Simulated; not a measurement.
**Formation energy of RbLuS2 in the NaFeO2-type structure**

Computed with an electronic-structure code (plane waves, PAW, 420 eV cutoff): PBE, scalar-relativistic, no spin polarisation, Γ-centred 10×10×10 mesh, 0.05 eV Gaussian smearing; PAW files: the program's generated set soft_2.

The start was a prototype's sites filled with these elements; the Crystallography Open Database holds the compound in this structure.

It takes space group R-3m (No. 166, trigonal). The conventional cell has a = 4.001 Å, b = 4.001 Å, c = 22.987 Å, α = 90.00°, β = 90.00°, γ = 120.00°. Around Rb (site symmetry -3m) lie 6 S at 3.32 Å. Around Lu (site symmetry -3m) lie 6 S at 2.73 Å. S (site symmetry 3m) is surrounded by 3 Lu at 2.73 Å. (Shells end 15 % past the nearest neighbour.)

The elements were computed in their standard states with the same datasets, cutoff and functional. Absolute energies hang on the potentials; compare differences alone.

Energy of the relaxed cell (4 atoms, smearing extrapolated to zero): -19811.184 eV. Elements, in eV/atom: Rb -3267.346, Lu -14732.426, S -902.059.

**Question.** What is the formation energy?

**Answer.** [-19811.184 − (1 × -3267.346 + 1 × -14732.426 + 2 × -902.059)] / 4 = -1.82 eV/atom, or -176 kJ per mole of atoms.

The value is for 0 K, without zero-point energy. Uncorrected semilocal values for oxides, chalcogenides and halides often miss by tenths of an eV an atom. A negative value shows stability against the elements alone, not against other compounds or structures.

Bader charges against formal ones: Rb +0.78 (+1), Lu +1.93 (+3), S −1.36 (−2). The cations give up 68 % of the formal charge; Bader charges stay under formal ones because the anions' density reaches into the cations' basins.

Formal charges Rb⁺, Lu³⁺, S²⁻ balance and leave closed shells on every ion, so a band insulator is expected, and the gap is 2.33 eV.

Semilocal functionals underestimate band gaps, commonly by a third or more. No spin–orbit coupling, a notable omission for heavy elements.

Timing: the PBE single point behind this (4 atoms in its input) needed 48 s on 2 threads of Intel Xeon Platinum 8375C (Ice Lake), with a peak memory of 1.1 GiB. Command: `dft run input.yaml --threads 2 --pin off --max-ram 2662MiB --backend cpu --events-out ev --progress --plain --runs-dir out`. The host was shared, so the time is rough. The program was a development build.
